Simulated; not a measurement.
**SnF₂: reading a single point**

```
CELL_PARAMETERS angstrom
5.06828 0.00000 0.00000
0.00000 5.06828 0.00000
0.00000 0.00000 3.40774
ATOMIC_POSITIONS crystal
Sn 0.00000 0.00000 0.00000
Sn 0.50000 0.50000 0.50000
F 0.30700 0.30700 0.00000
F 0.19300 0.80700 0.50000
F 0.69300 0.69300 0.00000
F 0.80700 0.19300 0.50000
```

The numbers come from plane-wave PAW DFT: r2SCAN, no spin polarisation, 500 eV, 5×5×8 Γ-centred k points, cold occupations (width 0.0244 eV). Nothing was relaxed.

Task: What is the formation energy?

Result: -1.84 eV an atom against the elements' usual phases (free molecules for gases, crystals otherwise, with no correction for O₂ or N₂), so it is bound against them; other compounds may still compete. Relaxing would lower it.

Task: Which atom feels the largest force, and which way?

Result: The largest is on F3 (and as large on other atoms): 0.70 eV/Å, components (-0.50, -0.50, 0.00). It makes 129° with the line to a nearest neighbour, Sn2 at 2.19 Å.

Task: Is the cell too large or too small?

Result: The pressure is 32.6 GPa (compression positive), so with the atoms held at these fractions the cell would first expand. The principal stresses 27.8, 27.8, 42.1 GPa differ, so its shape would change too.

Task: What is the band gap?

Result: The gap is 1.53 eV, indirect (the least direct gap found is 1.81 eV).

Task: Which element gives electrons and which takes them?

Result: Bader charges in e: Sn +1.71, F -0.85. In the mean Sn gives up most and F takes most.

Origin: a known structure type with other elements, at an estimated volume, so it need not be a known compound. Caveats: no spin-orbit coupling, which can shift this gap by tenths of an eV; atoms or cell far from equilibrium.

Time and hardware: the run behind this (6 atoms in its input) took 66 s of wall time on one thread (processor not recorded). The command was `dft run input.yaml --threads 1 --pin off --max-ram 2560MiB --backend cpu --events-out ev --progress --plain --runs-dir out`. The program was a development build.
